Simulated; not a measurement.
A trial cell of Be3CdSe4, before relaxation:

```cif
data_structure
_symmetry_space_group_name_H-M 'R3:H'
_symmetry_Int_Tables_number 146
_cell_length_a 7.2385
_cell_length_b 7.2385
_cell_length_c 8.9844
_cell_angle_alpha 90.000
_cell_angle_beta 90.000
_cell_angle_gamma 120.000
_cell_volume 407.68
loop_
_atom_site_label
_atom_site_type_symbol
_atom_site_symmetry_multiplicity
_atom_site_Wyckoff_symbol
_atom_site_fract_x
_atom_site_fract_y
_atom_site_fract_z
_atom_site_occupancy
Be1 Be 9 b 0.24987 0.98253 0.12057 1
Cd1 Cd 3 a 0.33333 0.66667 0.30278 1
Se1 Se 3 a 0.33333 0.66667 0.00062 1
Se2 Se 9 b 0.43800 0.36602 0.22274 1
```

Computed with an electronic-structure code, DFT PBE, scalar-relativistic, plane waves, PAW. Cutoff 420 eV, Gaussian smearing, Γ-centred meshes. Cell and atoms relax first on a coarse mesh, the cell is then made exact in the group found at 0.06 to 0.08 Å, and last on a converged mesh; the steps can't lower the symmetry of their start. No spin polarisation.

A guess keeps its type if space group and coordination stay and the shape of the cell changes little (axis ratios within about 15 %, angles within 6°); the volume may change.

Question: Does it keep its structure type, or change into something else?

Answer: It doesn't keep its type. The symmetry goes from R3 (No. 146) to P-43m (No. 215). The volume per atom grows by 18.8 %, from 17.0 to 20.2 Å³. The shortest distance goes from 2.57 Å (Be–Se) to 2.30 Å (Be–Se). Counting neighbours within 15 % of an atom's shortest distance, the start has Be 7, Cd 13, Se 7 and the end Be 4, Cd 4, Se 4. In detail, at the end around Be lie 4 Se at 2.30 Å; Cd has 4 Se at 2.57 Å; Se is surrounded by 3 Be at 2.30 Å and 1 Cd at 2.57 Å.

```
Be Cd Se
1.0
     5.44484    0.00000    0.00000
     0.00000    5.44484    0.00000
     0.00000    0.00000    5.44484
Be Cd Se
3 1 4
Direct
  0.50000 0.50000 0.00000
  0.50000 0.00000 0.50000
  0.00000 0.50000 0.50000
  0.00000 0.00000 0.00000
  0.27260 0.27260 0.72740
  0.27260 0.72740 0.27260
  0.72740 0.72740 0.72740
  0.72740 0.27260 0.27260
```

The last run used a 4×4×4 mesh for its 8-atom cell and Gaussian smearing of 0.02 eV. Symmetry constrained the relaxation, so the result can be a saddle point. Another cell of the same search, in Pmn2_1, lies 46 meV/atom lower, so this cell isn't the stable form at this level.

Timing: 3 of the runs behind this (PBE cell relaxation; inputs of 8 to 16 atoms) took 18 s to 4.7 min of wall time each, on one thread of Intel Xeon 6975P-C (Granite Rapids). Launch command: `dft run input.yaml --threads 1 --pin off --max-ram 2560MiB --backend cpu --events-out ev --progress --plain --runs-dir out`. The hosts were shared, so the times are rough. The program was a development build.
